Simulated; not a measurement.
## Sn₄Ge₃Te: from a guess to a relaxed structure

Level of theory: DFT PBE, scalar-relativistic, plane waves, PAW. Cutoff 420 eV, Gaussian smearing, Γ-centred meshes. Cell and atoms relax first on a coarse mesh, the cell is then made exact in the group found at 0.06 to 0.08 Å, and last on a converged mesh; the steps can't lower the symmetry of their start. No spin polarisation.

This trial cell of Sn₄Ge₃Te was written down by chemical analogy (I-42m, No. 121). Its size is a guess.

```xyz
8
Lattice="-2.9000 2.9000 5.8000 2.9000 -2.9000 5.8000 2.9000 2.9000 -5.8000" Properties=species:S:1:pos:R:3 pbc="T T T"
Sn    1.4500    1.4500   -1.4500
Sn    1.4500    1.4500    4.3500
Sn   -1.4500    1.4500    7.2500
Sn    1.4500   -1.4500    7.2500
Ge    0.0000    0.0000    5.8000
Ge    2.9000    0.0000    2.9000
Ge    0.0000    2.9000    2.9000
Te    0.0000    0.0000    0.0000
```

The zero of energy is the elements' standard structures at the same level; no fitted shifts are applied. The references include grey tin.

Question: Describe the relaxed structure.

Answer: The symmetry stays I-42m (No. 121). The volume per atom grows by 38.3 %, from 24.4 to 33.7 Å³. The shortest distance goes from 2.51 Å (Sn–Ge and Sn–Te) to 2.73 Å (Sn–Ge). Conventional cell: a = 6.419 Å, c = 13.098 Å. Sn has 3 Ge at 2.73 Å and 1 Te at 3.04 Å; Ge on a site of symmetry -42m has 4 Sn at 2.73 Å; around Ge on a site of symmetry -4 lie 4 Sn at 2.73 Å; Te is surrounded by 4 Sn at 3.04 Å.

Space group I-42m (No. 121). a = 6.419 Å, b = 6.419 Å, c = 13.098 Å, α = 90.00°, β = 90.00°, γ = 90.00°
```
atom  site  symmetry       x       y       z
  Sn    8i       ..m  0.7722  0.7722  0.3645
  Ge    2b      -42m  0.5000  0.5000  0.0000
  Ge    4d      -4.. 0.5000  0.0000  0.2500
  Te    2a      -42m  0.0000  0.0000  0.0000
```

Question: Give its energy and gap.

Answer:

| Item | Value |
| --- | --- |
| Energy over the elements | +0.11 eV/atom |
| Gap on the 8×8×8 mesh of the 8-atom cell | 0 eV (a metal) |

It can't be a ground state, since the elements alone are lower.

The last run used Gaussian smearing of 0.10 eV. Spin–orbit coupling, which can matter for Te, is left out. The reference form of Te is held partly by dispersion forces, which this level lacks. A structure relaxed within its symmetry needn't be a true minimum. Another cell of the same search, in Cmmm, lies 21 meV/atom lower, so this cell isn't the stable form at this level.

Time and hardware: 3 of the runs behind this (PBE cell relaxation; inputs of 8 atoms) took 80 s to 6 min of wall time each, on one thread of Intel Xeon 6975P-C (Granite Rapids). Launch command: `dft run input.yaml --threads 1 --pin off --max-ram 2560MiB --backend cpu --events-out ev --progress --plain --runs-dir out`. The hosts were shared with other jobs. The program was a development build.
